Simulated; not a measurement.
**Calculated with an electronic-structure code: KMnF$_{3}$, settings compared**

Run with:

```bash
dft run input.yaml --threads 1 --pin off --max-ram 2560MiB --backend cpu --events-out ev --progress --plain --runs-dir out
```

The input file (plane waves):

```yaml
crystal:
  lattice:
    - [4.200654, -0.002188, -0.008632]
    - [-0.002188, 4.193272, -0.00206]
    - [-0.008632, -0.00206, 4.198253]
  atoms:
    - { symbol: Mn, position: [0.491081, 0.480664, 0.489185], spin: 4.0 }
    - { symbol: F, position: [0.991307, 0.499768, 0.512771] }
    - { symbol: F, position: [0.471648, 0.028416, 0.491787] }
    - { symbol: F, position: [0.517292, 0.487937, 0.977735] }
    - { symbol: K, position: [0.060144, 0.996968, 0.981171] }
kpoints:
  mp_grid: { grid: [4, 4, 4], shift: [0.5, 0.5, 0.0] }
magnetization:
  spin_polarized: true
scf:
  occupations: { method: fermi_dirac }
hamiltonian:
  pseudopotentials: { kind: paw }
  xc: r2scan
  hubbard:
    projectors: all-electron-ortho-atomic
    sites: [{ species: Mn, l: d, u_eff: 2.0 }]
    double_counting: amf
basis:
  ecutwfc: 500
output:
  forces: true
  stress: true
  eigenvalues: true
  write_density: true
  write_potential: true
  elf: true
  volumetric_format: npy
```

Origin of the cell: a strained cell with displaced atoms, so it need not be a known compound.

The smearing width isn't typed, so it takes its default of 0.1 eV.

Output of this run (shortened):

```
Mn: projections on atomic orbitals take those of the free atom [Ne] 3s2 3p6 3d5 4s2, of charge +0.00 (hamiltonian.pseudopotentials.projection_atoms); the dataset's partial waves leave at most […]
F: projections on atomic orbitals take those of the free atom [He] 2s2 2p5, of charge +0.00 (hamiltonian.pseudopotentials.projection_atoms); the dataset's partial waves leave at most 1.6e-8 o […]
K: projections on atomic orbitals take those of the free atom [Ne] 3s2 3p6 4s1, of charge +0.00 (hamiltonian.pseudopotentials.projection_atoms); the dataset's partial waves leave at most 2.3e […]
Pseudopotentials: kind: paw
Pseudopotential: Mn, paw, valence charge 15, recommended cutoff 500 eV (meta_gga), Mn.paw
Pseudopotential: F, paw, valence charge 7, recommended cutoff 500 eV (meta_gga), F.paw
Pseudopotential: K, paw, valence charge 9, recommended cutoff 500 eV (meta_gga), K.paw
Functional definition: r2SCAN
  exchange = r2scan_x(k0 = k0, k1 = k1, a1 = a1)
  correlation = r2scan_c
Crystal: 5 atoms, lattice volume = 73.950 Å³
[… 16 lines left out …]
Initial density: superposition of atomic densities (chi_scale 0.1, normalization cell, long waves kept (reshape's long-wave potential 0.00 eV rms))
Starting moments: Σ|m| = 4 μB on 1 of 5 sites
Functional: x = r2scan, c = r2scan; τ floored in thin density (d = 2e-4 eV/Å³)
SCF iter   1: F=—  HF=-7897.041429 eV  Δρ=3.99e-1  dr2=2.36e2  dr2_τ=1.16e0  dr2_m=1.06e1  M=1.741 μB ∫|m|=1.754 μB
SCF iter   2: F=—  HF=-7880.409553 eV  Δρ=1.08e-1  dr2=5.38e0  dr2_τ=8.49e-1  dr2_m=3.03e0  M=4.970 μB ∫|m|=4.970 μB  defer=64  κ⁻¹=1.0e0(r=1)
SCF iter   3: F=—  HF=-7878.563438 eV  Δρ=3.39e-2  dr2=1.88e0  dr2_τ=4.75e-2  dr2_m=3.31e-2  M=5.000 μB ∫|m|=5.005 μB  defer=21  κ⁻¹=8.0e-4(r=2)
SCF iter   4: F=—  HF=-7880.509576 eV  Δρ=1.89e-2  dr2=4.68e-1  dr2_τ=1.17e-2  dr2_m=5.67e-2  M=5.000 μB ∫|m|=5.009 μB  defer=53
SCF iter   5: F=—  HF=-7880.880907 eV  Δρ=7.77e-3  dr2=2.16e-1  dr2_τ=2.73e-3  dr2_m=1.64e-3  M=5.000 μB ∫|m|=5.012 μB  defer=69  κ⁻¹=1.0e0(r=1)
[… 8 lines left out …]
SCF iter  14: F=—  HF=-7881.730099 eV  Δρ=5.20e-5  dr2=6.05e-6  dr2_τ=1.45e-7  dr2_m=7.85e-9  M=5.000 μB ∫|m|=5.011 μB  defer=65  κ⁻¹=1.4e-5(r=8)
SCF iter  15: F=—  HF=-7881.730105 eV  Δρ=2.27e-5  dr2=1.57e-6  dr2_τ=2.69e-8  dr2_m=8.97e-9  M=5.000 μB ∫|m|=5.011 μB  defer=65  κ⁻¹=1.7e-5(r=8)
SCF iter  16: F=—  HF=-7881.730106 eV  Δρ=1.50e-5  dr2=4.64e-7  dr2_τ=8.61e-9  dr2_m=2.36e-9  M=5.000 μB ∫|m|=5.011 μB  defer=65  κ⁻¹=1.6e-5(r=8)
SCF iter  17: F=—  HF=-7881.730106 eV  Δρ=1.01e-5  dr2=2.53e-7  dr2_τ=3.98e-9  dr2_m=6.81e-10  M=5.000 μB ∫|m|=5.011 μB  defer=65  κ⁻¹=9.7e-6(r=8)
SCF iter  18: F=-7881.730106 eV  HF=-7881.730106 eV  Δρ=3.53e-6  dr2=5.52e-8  dr2_τ=5.32e-10  dr2_m=1.82e-10  M=5.000 μB ∫|m|=5.011 μB
SCF 1 converged in 18 iterations: F = -7881.730106 eV  dr2 = 5.52e-8
this state was not tested for a lower state beside it, because the mixer in use, unlike msr1, does not test its closes by its own steps (another_mixer; see scf.mixing.algorithm and scf.lower_state_search)
SCF converged after 18 iterations
Magnetization: 5.0000 μB (25.0000 up, 20.0000 down)
Absolute magnetization: 5.0110 μB (∫|ρ↑−ρ↓|, with the PAW one-centre terms)
Spin contamination: 0.0038 ħ² per cell (⟨S²⟩ above its minimum at these occupations)
Per-site moments (μB) at R_I (Å): [(3.986341, 0.782972), (0.069816, 0.867788), (0.075988, 0.782972), (0.069429, 0.847175), (-0.000124, 1.111142)]
Free energy (F): -7881.730106 eV
Harris-Foulkes:  -7881.730106 eV  (|F-HF|=3.05e-9)
Internal energy: -7881.730105 eV  (E = F + TS)
E sigma→0 (E₀):  -7881.730106 eV
Entropy (-TS):   -0.000001 eV (-0.000 meV/atom)
Fermi energy:    8.076242 eV
--- Per-component energies (eV) ---
  E_band       = -569.325100
  E_kinetic    = 1179.010825
  E_local      = -5026.997162  (includes V_loc(G=0)·N_el)
  E_nonlocal   = 491.208186
  E_hartree    = 1998.932198
  E_xc         = -479.272954
  E_vxc        = -693.350956  (∫ρ·V_xc dr)
  E_hubbard    = -0.002908  (on-site DFT+U / exact-exchange correction)
  E_vhub       = -0.005816  (the Hubbard potential's part of the band-sum identity)
  E_paw        = -2718.344709  (= ΣΔE_a)
  E_vpaw       = -564.970958  (= ΣTr[D̂ρ^β])
  E_aug_tail   = 0.002984  (compensation charges beyond the density's cutoff)
  E_vtau       = 47.915746  (kinetic-family band-sum trace: ∫τ·v_τ [+ j·A + Jᵃ·Aᵃ] dr)
[… 8 lines left out …]
  atom   2  F      0.121653     0.158897    -0.185515
  atom   3  F      0.026155    -2.091669    -0.122003
  atom   4  F     -0.128317     0.204392     0.593930
  atom   5  K     -0.351569    -0.040223     0.024738
  max |Σ_I F_I| component: 6.36e-4 eV/Å
--- Stress (GPa, compression-positive) ---
        0.040617       0.422918      -0.142364
        0.422915       4.616555       0.106460
       -0.142364       0.106462       0.767960
  P = ⅓ Tr σ = 1.8084 GPa (18.084 kbar)
Occupation matrices written to <dir>
```

The same input was run again with these changes:

1. `scf.occupations.method` fermi_dirac → methfessel_paxton; `scf.occupations.width` default → 0.005
2. `accuracy` default → low
3. `kpoints.mp_grid.grid` [4, 4, 4] → [2, 2, 2]; `magnetization` { spin_polarized: true } → { spin_polarized: true } (starts: ferro); typed moments: Mn1 4, F2 1, F3 3, F4 2, K5 1
4. `kpoints.mp_grid.grid` [4, 4, 4] → [5, 5, 5]

| run | end | SCF iterations | P (GPa) | max force component (eV/Å) | moment (μB) | ΔE(σ→0) (meV/atom) |
| --- | --- | --- | --- | --- | --- | --- |
| base | converged | 18 | 1.81 | 2.092 | 5.00 | 0 |
| 1 | converged | 16 | 1.81 | 2.092 | 5.00 | 0.00 |
| 2 | converged | 18 | 1.81 | 2.092 | 5.00 | -0.01 |
| 3 | converged | 21 | 1.76 | 2.099 | 5.00 | -1.07 |
| 4 | converged | 18 | 1.81 | 2.092 | 5.00 | 0.00 |

Energies are compared only where functional, datasets, charge and starting cell are the same.

Caveats of the base run: one start, so the magnetic state may not be the lowest.

Time of the base run: 33 s on 1 thread of Intel(R) Xeon(R) 6975P-C (Granite Rapids), with other jobs on the host, peak memory 0.62 GiB, from the program's own first density.
